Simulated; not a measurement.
Input

```yaml
crystal:
  lattice:
    - [-2.4764144031, 2.4764144031, 2.4764144031]
    - [2.4764144031, -2.4764144031, 2.4764144031]
    - [2.4764144031, 2.4764144031, -2.4764144031]
  atoms:
    - { symbol: Sr, position: [0.0, 0.0, 0.0] }
hamiltonian:
  xc: pbe
  pseudopotentials:
    kind: paw
    paw:
      Sr: "pseudopotentials/Sr.paw"
basis:
  ecutwfc: 420
  fft_grid_basis: typed
kpoints:
  mp_grid: { grid: [15, 15, 15], shift: [0, 0, 0] }
magnetization:
  spin_polarized: false
scf:
  occupations: { method: fermi_dirac, width: 0.1 }
output:
  stress: true
```

Output

```
Engine: dft, x86_64-unknown-linux-gnu
Pseudopotentials: kind: paw
Pseudopotential: Sr, paw, valence charge 10, recommended cutoff 420 eV (normal) 
Functional definition: PBE
  parameter kappa = 0.804
  parameter beta = 0.06672455060314922
  exchange = pbe_x(kappa = kappa, mu = beta*pi^2/3)
  correlation = pbe_c(beta = beta)
Crystal: 1 atoms, lattice volume = 60.748 Å³
Basis set: ecut = 420 eV, 1205 PW (Γ)
Bands: 9, of which v1, the nominal top of the filled ones, is band 5 counted from 1 (4 counted from 0)
Symmetry: 48 space group operations
Space group: Im-3m (ITA 229), of the structure as read, at distance tolerance 3.9e-5 Å
k-points: 120 of 3375
Non-local potential: Sr, projectors of the file, l = 0: 3, l = 1: 2, l = 2: 2
PAW form: soft (Blöchl's): semilocal exchange-correlation on the pseudo side does not see the compensation charge
PAW one-centre angular grid: Sr, 110 points (default); XC on 64 Gauss nodes
Initial density: superposition of atomic densities (neutral atoms: chi_scale 0, normalization atom), corrected by the library's trained network
Initial wavefunctions: pseudopotential atomic-orbital guess
Functional: x = pbe(κ = 0.804, μ = 0.2195149727645171), c = pbe(β = 0.06672455060314922)
SCF iter   1: F=—  HF=-3544.212464 eV  |F-HF|=—  |Δ(HF+E_count)|=         —  Δρ=5.68e-4  dr2=7.32e-5  ethr=1.77e-3  ⟨swp⟩=6.8  Hψ=9497  notcnv=0
SCF iter   2: F=—  HF=-3544.213027 eV  |F-HF|=—  |Δ(HF+E_count)|=   5.64e-4  Δρ=2.86e-4  dr2=2.53e-5  ethr=7.32e-7  ⟨swp⟩=3.2  Hψ=3202  notcnv=0
SCF iter   3: F=—  HF=-3544.213106 eV  |F-HF|=—  |Δ(HF+E_count)|=   7.85e-5  Δρ=8.42e-5  dr2=2.58e-6  ethr=2.53e-7  ⟨swp⟩=3.0  Hψ=1714  notcnv=0
SCF iter   4: F=—  HF=-3544.213109 eV  |F-HF|=—  |Δ(HF+E_count)|=   2.80e-6  Δρ=3.82e-5  dr2=6.22e-7  ethr=2.58e-8  ⟨swp⟩=2.0  Hψ=1215  notcnv=0
iter 5 did not close the SCF: its close was put off for the readings that it lacked (scf_convergence_deferred on its scf_iter line)
SCF iter   5: F=-3544.213109 eV  HF=-3544.213109 eV  |F-HF|=4.29e-9  |Δ(HF+E_count)|=   2.47e-7  Δρ=4.90e-6  dr2=2.52e-8  ethr=6.22e-9  ⟨swp⟩=2.0  Hψ=1218  notcnv=0
SCF iter   6: F=-3544.213109 eV  HF=-3544.213109 eV  |F-HF|=2.69e-10  |Δ(HF+E_count)|=   1.08e-9  Δρ=8.77e-7  dr2=4.32e-10  ethr=2.52e-10  ⟨swp⟩=3.0  Hψ=4095  notcnv=0
SCF 1 converged in 6 iterations: F = -3544.213109 eV  dr2 = 4.32e-10
SCF converged after 6 iterations
Free energy (F): -3544.213109 eV
Harris-Foulkes:  -3544.213109 eV  (|F-HF|=2.69e-10)
Internal energy: -3544.163468 eV  (E = F + TS)
E sigma→0 (E₀):  -3544.188288 eV
Entropy (-TS):   -0.049641 eV (-49.641 meV/atom)
Fermi energy:    4.403587 eV
--- Per-component energies (eV) ---
  E_band       = -144.314977
  E_kinetic    = 240.637982
  E_local      = -797.691008  (includes V_loc(G=0)·N_el)
  E_nonlocal   = 202.732492
  E_hartree    = 204.711696
  E_xc         = -170.831711
  E_vxc        = -158.714084  (∫ρ·V_xc dr)
  E_paw        = -2694.695229  (= ΣΔE_a)
  E_vpaw       = -40.703937  (= ΣTr[D̂ρ^β])
  E_aug_tail   = -0.000001  (compensation charges beyond the density's cutoff)
  E_ewald      = -529.027688
  E_smearing   = -0.049641  (= −TS)
  E_closure    = 0.000000  (closes the sum)
  Σ components = -3544.213109   (vs F -3544.213109, Δ=0.00e0)
--- Stress (GPa, compression-positive) ---
       -1.054042      -0.000000      -0.000000
        0.000000      -1.054042       0.000000
       -0.000000      -0.000000      -1.054042
  P = ⅓ Tr σ = -1.0540 GPa (-10.540 kbar)
```

The PBE equation of state behind this needed 3.7 s (wall time) on one thread (processor not recorded). The program was a development build.
